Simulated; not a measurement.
An input:

```yaml
crystal:
  lattice:
    - [0.0, 2.7354874692, 2.7354874692]
    - [2.7354874692, 0.0, 2.7354874692]
    - [2.7354874692, 2.7354874692, 0.0]
  atoms:
    - { symbol: Si, position: [0.5, 0.5, 0.5] }
    - { symbol: Si, position: [0.75, 0.75, 0.75] }
hamiltonian:
  xc: pbe
  pseudopotentials:
    kind: paw_fr
    paw:
      Si: "pseudopotentials/Si.paw"
basis:
  ecutwfc: 420
  fft_grid_basis: typed
kpoints:
  mp_grid: { grid: [7, 7, 7], shift: [0, 0, 0] }
magnetization:
  noncollinear: true
  spin_orbit: true
scf:
  occupations: { method: fermi_dirac, width: 0.05 }
```

Output

```
Engine: dft, x86_64-unknown-linux-gnu
Pseudopotentials: kind: paw_fr
Pseudopotential: Si, paw_fr, valence charge 4, recommended cutoff 420 eV (normal) 
Functional definition: PBE
  parameter kappa = 0.804
  parameter beta = 0.06672455060314922
  exchange = pbe_x(kappa = kappa, mu = beta*pi^2/3)
  correlation = pbe_c(beta = beta)
non-collinear run that drives no moment, with spin-orbit: no starting moment large enough to seed its density (crystal.atoms[].spin), no starting occupations that ask for one, no magnetisation constraint and no magnetic field, so the semilocal B_xc is pinned to zero
Crystal: 2 atoms, lattice volume = 40.939 Å³
Basis set: ecut = 420 eV, 821 PW (Γ)
Bands: 16, of which v1, the nominal top of the filled ones, is band 8 counted from 1 (7 counted from 0)
Symmetry: 48 space group operations + 48 with time reversal
Magnetic group: BNS 227.129 (UNI 1631), of the structure as read, at distance tolerance 3.4e-5 Å
k-points: 20 of 343
Projection manifold: j_resolved (fully-relativistic pseudo-atomic orbitals)
Non-local potential: Si, projectors of the file, l = 0: 2, l = 1: 4, l = 2: 4
PAW form: soft (Blöchl's): semilocal exchange-correlation on the pseudo side does not see the compensation charge
PAW one-centre angular grid: Si, 110 points (default); XC on 64 Gauss nodes
Initial density: superposition of atomic densities (chi_scale 0.1, normalization cell)
Initial wavefunctions: pseudopotential atomic-orbital guess
Functional: x = pbe(κ = 0.804, μ = 0.2195149727645171), c = pbe(β = 0.06672455060314922)
SCF iter   1: F=—  HF=-1271.777683 eV  |F-HF|=—  |Δ(HF+E_count)|=         —  Δρ=4.50e-2  dr2=7.56e-1  dr2_m=0.00e0 (ungated)  ethr=3.10e-3  |M|=0.00e0 ∫|m|=0.00e0 μB  |m|>n=0.0e0 m-floor=0.0e0 τ_xc=0.0e0  β_m=0.30  ⟨swp⟩=7.0  Hψ=1110  notcnv=0  defer=4
SCF iter   2: F=—  HF=-1271.676416 eV  |F-HF|=—  |Δ(HF+E_count)|=   1.01e-1  Δρ=3.01e-2  dr2=3.17e-1  dr2_m=0.00e0 (ungated)  ethr=3.10e-3  |M|=0.00e0 ∫|m|=0.00e0 μB  |m|>n=0.0e0 m-floor=0.0e0 τ_xc=0.0e0  β_m=0.57  ⟨swp⟩=1.0  Hψ=240  notcnv=0  defer=4
SCF iter   3: F=—  HF=-1271.615227 eV  |F-HF|=—  |Δ(HF+E_count)|=   6.12e-2  Δρ=1.93e-3  dr2=1.05e-3  dr2_m=0.00e0 (ungated)  ethr=3.10e-3  |M|=0.00e0 ∫|m|=0.00e0 μB  |m|>n=0.0e0 m-floor=0.0e0 τ_xc=0.0e0  β_m=0.68  ⟨swp⟩=3.0  Hψ=273  notcnv=0  defer=4
SCF iter   4: F=—  HF=-1271.615381 eV  |F-HF|=—  |Δ(HF+E_count)|=   1.55e-4  Δρ=2.35e-4  dr2=1.35e-5  dr2_m=0.00e0 (ungated)  ethr=1.32e-5  |M|=0.00e0 ∫|m|=0.00e0 μB  |m|>n=0.0e0 m-floor=0.0e0 τ_xc=0.0e0  β_m=0.78  ⟨swp⟩=2.0  Hψ=204  notcnv=0  defer=46
SCF iter   5: F=—  HF=-1271.615393 eV  |F-HF|=—  |Δ(HF+E_count)|=   1.16e-5  Δρ=2.78e-5  dr2=1.77e-7  dr2_m=0.00e0 (ungated)  ethr=1.68e-7  |M|=0.00e0 ∫|m|=0.00e0 μB  |m|>n=0.0e0 m-floor=0.0e0 τ_xc=0.0e0  β_m=0.89  ⟨swp⟩=2.8  Hψ=236  notcnv=0  defer=46
SCF iter   6: F=-1271.615393 eV  HF=-1271.615393 eV  |F-HF|=4.27e-10  |Δ(HF+E_count)|=   4.57e-7  Δρ=1.25e-6  dr2=5.38e-10  dr2_m=0.00e0 (ungated)  ethr=1.25e-9  |M|=0.00e0 ∫|m|=0.00e0 μB  |m|>n=0.0e0 m-floor=0.0e0 τ_xc=0.0e0  ⟨swp⟩=2.0  Hψ=302  notcnv=0
SCF 1 converged in 6 iterations: F = -1271.615393 eV  dr2 = 5.38e-10
SCF converged after 6 iterations
Magnetization: |M| = 0.0000 μB,  M = (+0.0000, +0.0000, +0.0000) μB
Absolute magnetization: 0.0000 μB (∫|m|)
  site 0: m = (+0.0000, +0.0000, +0.0000) μB, |m| = 0.0000 μB  (R = 0.98 Å)
  site 1: m = (+0.0000, +0.0000, +0.0000) μB, |m| = 0.0000 μB  (R = 0.98 Å)
Free energy (F): -1271.615393 eV
Harris-Foulkes:  -1271.615393 eV  (|F-HF|=4.27e-10)
Internal energy: -1271.615352 eV  (E = F + TS)
E sigma→0 (E₀):  -1271.615373 eV
Entropy (-TS):   -0.000041 eV (-0.020 meV/atom)
Fermi energy:    6.292096 eV
--- Per-component energies (eV) ---
  E_band       = 8.020693
  E_kinetic    = 80.166418
  E_local      = -56.212303  (includes V_loc(G=0)·N_el)
  E_nonlocal   = 51.737250
  E_hartree    = 15.208019
  E_xc         = -110.112170
  E_vxc        = -93.147948  (∫ρ·V_xc dr)
  E_paw        = -1025.553118  (= ΣΔE_a)
  E_vpaw       = -4.938664  (= ΣTr[D̂ρ^β])
  E_aug_tail   = 0.000013  (compensation charges beyond the density's cutoff)
  E_ewald      = -226.849461
  E_smearing   = -0.000041  (= −TS)
  E_closure    = 0.000000  (closes the sum)
  Σ components = -1271.615393   (vs F -1271.615393, Δ=0.00e0)
```

Cost: the run behind this (2 atoms in its input) took 1.7 s of wall time on one thread (processor not recorded). The program was a development build.
